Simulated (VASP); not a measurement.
# CaSe: convergence, band structure

CaSe, Fm-3m (no. 225), 2 atoms in the cell. PBEsol, spin-orbit coupling; PAW potentials Se, Ca_sv (PBE set). VASP 6.6.1.

Wanted: band energies at the path's corners within 0.02 eV; gap on the path within 0.01 eV.

What the run is for: bands; Route: fixed density (ICHARG 11).

Band energies at the path's corners: the four highest filled and four next bands alone, counted from the valence top.

POSCAR:
```
CaSe
1.0
    0.0000000000      2.9560000000      2.9560000000
    2.9560000000      0.0000000000      2.9560000000
    2.9560000000      2.9560000000      0.0000000000
Se Ca
1 1
Direct
    0.5000000000      0.5000000000      0.5000000000
    0.0000000000      0.0000000000      0.0000000000
```

The series start from Plane-wave cutoff (eV): 300; k-point mesh: 5 × 5 × 5; k points a path segment: 12; Precision mode (PREC): Accurate; Aspherical gradient terms in the spheres (LASPH): yes; Electronic threshold (eV): 1e-6. Each series keeps the choices made before it, and each single choice may use up half of a tolerance. Times cover all steps of a run.

## Plane-wave cutoff (eV)

| Plane-wave cutoff (eV) | Band energies at the path's corners, largest deviation (eV) | Gap on the path (eV) | Time (s) |
|---|---|---|---|
| 210 | 0.134 | 1.798 | 40 |
| 260 | 0.027 | 1.785 | 47 |
| 300 | 0.007 | 1.785 | 48 |
| 340 | 0.003 | 1.786 | 93 |
| 420 | 0.001 | 1.785 | 93 |
| 520 (reference) | 0.000 | 1.785 | 110 |

Chosen: 300, the loosest value from which every tighter one stays within half of the tolerance.

## k-point mesh

| k-point mesh | Band energies at the path's corners, largest deviation (eV) | Gap on the path (eV) |
|---|---|---|
| 2 × 2 × 2 | 0.266 | 1.571 |
| 3 × 3 × 3 | 0.052 | 1.744 |
| 4 × 4 × 4 | 0.014 | 1.777 |
| 5 × 5 × 5 | 0.004 | 1.785 |
| 7 × 7 × 7 | 0.001 | 1.788 |
| 8 × 8 × 8 | 0.000 | 1.789 |
| 10 × 10 × 10 (reference) | 0.000 | 1.789 |

Chosen: 5 × 5 × 5.

## k points a path segment

| k points a path segment | Band energies at the path's corners, largest deviation (eV) | Gap on the path (eV) |
|---|---|---|
| 5 | 0.000 | 1.785 |
| 8 | 0.000 | 1.785 |
| 12 | 0.000 | 1.785 |
| 20 | 0.000 | 1.785 |
| 32 (reference) | 0.000 | 1.785 |

Chosen: 5.

## Precision mode (PREC)

| Precision mode (PREC) | Band energies at the path's corners, largest deviation (eV) | Gap on the path (eV) | Time (s) |
|---|---|---|---|
| SingleN | 0.002 | 1.786 | 20 |
| Normal | 0.000 | 1.785 | 21 |
| Accurate (reference) | 0.000 | 1.785 | 28 |

Chosen: SingleN.

## Aspherical gradient terms in the spheres (LASPH)

| Aspherical gradient terms in the spheres (LASPH) | Band energies at the path's corners, largest deviation (eV) | Gap on the path (eV) | Time (s) |
|---|---|---|---|
| yes | 0.000 | 1.786 | 20 |
| no | 0.000 | 1.786 | 18 |

Chosen: yes; no other choice that stays within half of the tolerance saves 30 % of the time.

## Electronic threshold (eV)

| Electronic threshold (eV) | Band energies at the path's corners, largest deviation (eV) | Gap on the path (eV) |
|---|---|---|
| 0.001 | 0.010 | 1.790 |
| 0.0001 | 0.002 | 1.786 |
| 1e-5 | 0.000 | 1.786 |
| 1e-6 | 0.000 | 1.786 |
| 1e-7 (reference) | 0.000 | 1.786 |

Chosen: 0.0001.

## All choices together

| Input | Band energies at the path's corners, largest deviation (eV) | Gap on the path (eV) |
|---|---|---|
| the program's defaults (naive) | 0.016 | 1.777 |
| chosen settings | 0.007 | 1.786 |
| reference settings throughout | 0.000 | 1.789 |

The tolerance is met.

## The input

INCAR.step1:
```
ALGO     = Normal         # electronic algorithm
EDIFF    = 1E-4           # SCF threshold, eV
EFERMI   = MIDGAP       
ENCUT    = 300            # plane-wave cutoff, eV
GGA      = PS             # functional
GGA_COMPAT= False        
ISMEAR   = 0              # smearing method
LASPH    = True           # aspherical terms in the spheres
LCHARG   = True           # write CHGCAR
LORBIT   = 11             # projections on sites
LREAL    = False          # projectors in reciprocal space
LSORBIT  = True           # spin-orbit coupling
LWAVE    = False          # write WAVECAR
MAGMOM   = 0 0 0 0 0 0    # initial moments
NBANDS   = 40             # bands
NELM     = 200            # most SCF steps
PREC     = SingleN        # precision mode
SIGMA    = 0.03           # smearing width, eV
```

INCAR.step2, as INCAR.step1 but for:
```
- LCHARG = True
+ ICHARG = 11
+ LCHARG = False
```

KPOINTS.step1:
```
Automatic mesh
0
Gamma
  5 5 5
  0 0 0
```

KPOINTS.step2:
```
path GXWKGLUWLK,UX
5
line-mode
reciprocal
 0.0000000000  0.0000000000  0.0000000000  G
 0.5000000000  0.0000000000  0.5000000000  X

 0.5000000000  0.0000000000  0.5000000000  X
 0.5000000000  0.2500000000  0.7500000000  W

 0.5000000000  0.2500000000  0.7500000000  W
 0.3750000000  0.3750000000  0.7500000000  K

 0.3750000000  0.3750000000  0.7500000000  K
 0.0000000000  0.0000000000  0.0000000000  G

 0.0000000000  0.0000000000  0.0000000000  G
 0.5000000000  0.5000000000  0.5000000000  L

 0.5000000000  0.5000000000  0.5000000000  L
 0.6250000000  0.2500000000  0.6250000000  U

 0.6250000000  0.2500000000  0.6250000000  U
 0.5000000000  0.2500000000  0.7500000000  W

 0.5000000000  0.2500000000  0.7500000000  W
 0.5000000000  0.5000000000  0.5000000000  L

 0.5000000000  0.5000000000  0.5000000000  L
 0.3750000000  0.3750000000  0.7500000000  K

 0.6250000000  0.2500000000  0.6250000000  U
 0.5000000000  0.0000000000  0.5000000000  X
```

Commands (each step's output is kept before the next begins):
```
cat potpaw_PBE.64/Se/POTCAR potpaw_PBE.64/Ca_sv/POTCAR > POTCAR
cp INCAR.step1 INCAR
cp KPOINTS.step1 KPOINTS
mpirun -np 1 vasp_ncl > vasp.out
cp INCAR.step2 INCAR
cp KPOINTS.step2 KPOINTS
mpirun -np 1 vasp_ncl > vasp.out
```

Limits: PBEsol gaps are mostly well below measured ones; 5 points a segment give these numbers, but are too few to draw the bands.

The chosen input took VASP 6.6.1 17 s on 1 core (Intel Xeon 6975P-C (Granite Rapids)), a shared host.

## An input that fails: mixing far too strong

VASP's message: ERROR FEXCF: supplied exchange-correlation table is too small, maximal index : 4128.

Changes against the starting input:
```
- NELM = 200
+ NELM = 80
+ IMIX = 1
+ AMIX = 1.5
+ BMIX = 0.0001
```
